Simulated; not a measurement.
The elements of this relaxed trial crystal are hidden behind letters.

```
lattice vectors (Å)
   1.9849   -5.5391    0.0000
   1.9849    5.5391    0.0000
   0.0000    0.0000   11.3606
fractional positions
X 0.1913 0.8087 0.2500
X 0.8087 0.1913 0.7500
Z 0.8701 0.1299 0.0639
Z 0.8701 0.1299 0.4361
Z 0.1299 0.8701 0.9361
Z 0.1299 0.8701 0.5639
Q 0.0451 0.9549 0.1007
Q 0.0451 0.9549 0.3993
Q 0.3096 0.6904 0.4460
Q 0.3096 0.6904 0.0540
Q 0.9549 0.0451 0.8993
Q 0.9549 0.0451 0.6007
Q 0.6904 0.3096 0.9460
Q 0.6904 0.3096 0.5540
Q 0.1813 0.8187 0.7500
Q 0.8187 0.1813 0.2500
```

These are results of DFT PBE, scalar-relativistic, plane waves, PAW, not measurements. The final run on the 16-atom cell used 420 eV, a Γ-centred 6×6×2 mesh, 0.02 eV smearing and no spin polarisation.

```
Space group                               : Cmcm (No. 63)
Conventional cell                         : a = 3.970 Å, b = 11.078 Å, c = 11.361 Å
Volume per atom                           : 15.61 Å³
Density                                   : 6.97 g/cm³
Formation energy                          : −3.293 eV/atom
Gap on the 6×6×2 mesh of the 16-atom cell : 4.52 eV
```

Energies are uncorrected and count from the elements' standard states at the same level.

Question: X is an s-block element of period 5, Z is a d-block element of period 6 and Q is a p-block element of period 2. Which elements are they?

Answer: X = Sr, Z = Hf, Q = O, so the formula is SrHf2O5. Density times volume gives a mean mass of 6.97 × 15.61/1.6605 = 65.5 u per atom, and this set has 65.6 u. Sr has 4 O at 2.34–2.44 Å, 2 O at 2.58 Å and 6 Hf at 3.51–3.63 Å; Hf has 5 O at 1.98–2.19 Å, 1 O at 2.40 Å, 1 Hf at 3.22 Å, 3 Sr at 3.51–3.63 Å and 2 Hf at 3.62 Å; O on a site of symmetry m has 2 Hf at 1.98–2.09 Å, 1 Sr at 2.34 Å and 1 O at 2.50 Å; 2 more sites not described. Other sets within the hints have nearly the same mass, so mass alone doesn't settle it; this one was computed.

Spin–orbit coupling, which can matter for Hf, is left out. Kohn–Sham gaps at this level usually fall short of measured ones. A later test with randomly moved atoms came back to the same energy, though modes that don't fit the test's cell weren't probed.

Of two of the runs behind this (PBE cell relaxation; inputs of 16 atoms), the shorter took 31 s of wall time and the longer 1.8 min, on one thread of AMD EPYC 9R45 (Zen 5). Launch command: `dft run input.yaml --threads 1 --pin off --max-ram 2560MiB --backend cpu --events-out ev --progress --plain --runs-dir out`. The hosts were shared, and the program was a development build.
